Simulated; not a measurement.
# A free layer of LaGe2

An exercise on one series of results from a longer session: the logs are not shown, and one member is left open.

Program: an electronic-structure code. Level of theory: DFT PBE+D3(BJ), scalar-relativistic, plane waves, PAW. These are calculated values, not measurements.

1 further run of the same task is left out (set aside as unsound or not needed).

### Starting point

It takes space group P3m1 (No. 156, trigonal). Conventional cell: a = 4.036 Å, b = 4.036 Å, c = 30.000 Å, α = 90.00°, β = 90.00°, γ = 120.00°. La (site symmetry 3m) has 3 Ge at 2.97 Å as nearest neighbours. Ge (site symmetry 3m) is surrounded by 3 Ge at 2.57 Å.

Coordinates:

```xyz
3
Lattice="4.0364 0.0000 0.0000 -2.0182 3.4956 0.0000 0.0000 0.0000 30.0000" Properties=species:S:1:pos:R:3 pbc="T T T"
La    0.0000    0.0000   17.2490
Ge    0.0000    2.3304   15.4123
Ge    2.0182    1.1652   14.3388
```

The sheet was relaxed beforehand at this level: -14840.6025 eV a cell, work function 3.41 eV (top face), 4.29 eV (bottom face).

Set-up of the first run:

input.yaml reads:

```yaml
crystal:
  lattice:
    - [4.1170856546, 0.0, 0.0]
    - [-2.0585428273, 3.5655007665, 0.0]
    - [0.0, 0.0, 30.0]
  atoms:
    - { symbol: La, position: [0.0, 0.0, 0.5749657152] }
    - { symbol: Ge, position: [0.3333333333, 0.6666666667, 0.5137416996] }
    - { symbol: Ge, position: [0.6666666667, 0.3333333333, 0.4779592519] }
  periodic: [true, true, false]
basis:
  ecutwfc: 420
kpoints:
  mp_grid: { grid: [12, 12, 1] }
  band_path:
    path:
      - [0, 0, 0]
      - [0.5, 0, 0]
      - [0.3333333333333, 0.3333333333333, 0]
      - [0, 0, 0]
    npoints: 8
hamiltonian:
  xc: pbe
  dispersion: d3bj
scf:
  occupations: { method: gaussian, width: 0.1 }
output:
  forces: true
  stress: true
  eigenvalues: true
  write_density: true
  write_potential: true
  elf: true
  volumetric_format: npy
relax:
  adjacent_minimum: "off"
  f_tol: 0.01
  max_steps: 40
```

On the command line:

```
> dft run input.yaml --threads 2 --pin off --max-ram 5632MiB --backend cpu --events-out ev --progress --plain --runs-dir out
```

Among the steps run: +2 % Biaxial strain; -2 % Biaxial strain; +4 % Biaxial strain; Biaxial strain: -4 %; Biaxial strain: +7 %.

One of the session's tables, all rows but one given; the rest of the session is left out.

It belongs to the step «Response to biaxial strain». 

```
strain (%)  energy (meV/cell)  thickness (Å)
        -4               97.7          3.019
        -2                  ?              ?
         0                0.0          2.910
        +2               19.2          2.860
        +4               71.0          2.813
        +7              187.4          2.771
```

Estimate the missing values for strain (%) = -2.

Worked estimate for «energy (meV/cell)». A straight line through the neighbours (-4, 97.7) and (0, 0.0) gives 97.7 + (0.0 − 97.7) × (-2 + 4) / (0 + 4) = 48.9; a parabola fitted to 3 rows on both sides gives 26.2.

**Answer.** energy (meV/cell): 22.9; thickness (Å): 2.963. In «energy (meV/cell)» the line misses by +26.0 and the parabola by +3.3.

Caveats from the session: Warnings in the runs' records: stress scf threshold loose, xc potential rough in thin density.

Wall times with 3 atoms in the input, where recorded: PBE+D3(BJ) relaxation (5 runs), 44 s to 2.6 min each; PBE+D3(BJ) cell relaxation, 67 s; PBE+D3(BJ) single point, 72 s. They ran on 2 threads of Arm Neoverse V1. The times give a sense of scale, and aren't a controlled comparison. The hosts were shared with other jobs. The program was a development build.
